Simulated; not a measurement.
Computed with an electronic-structure code, DFT PBE, scalar-relativistic, plane waves, PAW. All cells share a 420 eV cutoff and Γ-centred k meshes spaced about 0.3 Å⁻¹ or finer (0.25 for metals, 2π included). No spin polarisation.

These are static total energies at zero pressure.

Two forms of Sc₂InSb₃ were relaxed alike.

A.

```yaml
crystal:
  lattice:
    - [-2.09162, 2.09162, 9.31331]
    - [2.09162, -2.09162, 9.31331]
    - [2.09162, 2.09162, -9.31331]
  atoms:
    - { symbol: Sc, position: [0.66796, 0.66796, 0.00000] }
    - { symbol: Sc, position: [0.33204, 0.33204, 0.00000] }
    - { symbol: In, position: [0.00000, 0.00000, 0.00000] }
    - { symbol: Sb, position: [0.82769, 0.82769, 0.00000] }
    - { symbol: Sb, position: [0.17231, 0.17231, 0.00000] }
    - { symbol: Sb, position: [0.50000, 0.50000, 0.00000] }
```

B.

```yaml
crystal:
  lattice:
    - [-2.09420, 2.97341, 6.56526]
    - [2.09420, -2.97341, 6.56526]
    - [2.09420, 2.97341, -6.56526]
  atoms:
    - { symbol: Sc, position: [0.66442, 0.66442, 0.00000] }
    - { symbol: Sc, position: [0.33558, 0.33558, 0.00000] }
    - { symbol: In, position: [0.00000, 0.00000, 0.00000] }
    - { symbol: Sb, position: [0.50000, 0.00000, 0.50000] }
    - { symbol: Sb, position: [0.82402, 0.32402, 0.50000] }
    - { symbol: Sb, position: [0.17598, 0.67598, 0.50000] }
```

Task: Which is lower in energy, and by how much?

Result: A is lower, by 46 meV/atom. A has Sc and In ordered on rock salt sites, space group I4/mmm (No. 139), 27.2 Å³/atom and no gap on its mesh; B has Sc and In ordered on rock salt sites, space group Immm (No. 71), 27.3 Å³/atom and no gap. In A, Sc has 6 Sb at 2.96–3.13 Å; around In lie 4 Sb at 2.96 Å and 2 Sb at 3.21 Å; around Sb on a site of symmetry 4mm lie 5 Sc at 2.96–2.98 Å and 1 In at 3.21 Å; 1 more site not described. In B, Sc has 6 Sb at 2.96–3.01 Å; In is surrounded by 6 Sb at 2.97–3.12 Å; Sb on a site of symmetry mmm has 2 In at 2.97 Å and 4 Sc at 3.01 Å; 1 more site not described. Both come from trial cells of a structure search.

Spin–orbit coupling, which can matter for Sb, is left out. Trial moments fell under 0.15 μB along the way in I4/mmm and Immm; another start might hold them. Cells relaxed within their symmetry can be saddle points.

Wall-clock times, where recorded: PBE single point (2 runs, 6 atoms), 61 to 94 s each on one thread; PBE cell relaxation (2 runs, 6 atoms), 3.7 to 6 min each on one thread; PBE phonon run, 20 min on 3 threads. They ran on Arm Neoverse V2. Launch command of the longest: `dft run input.yaml --threads 3 --pin off --max-ram 7680MiB --backend cpu --events-out ev --progress --plain --runs-dir out`. This isn't a like-for-like benchmark. The hosts were shared, so the times are rough. The program was a development build.
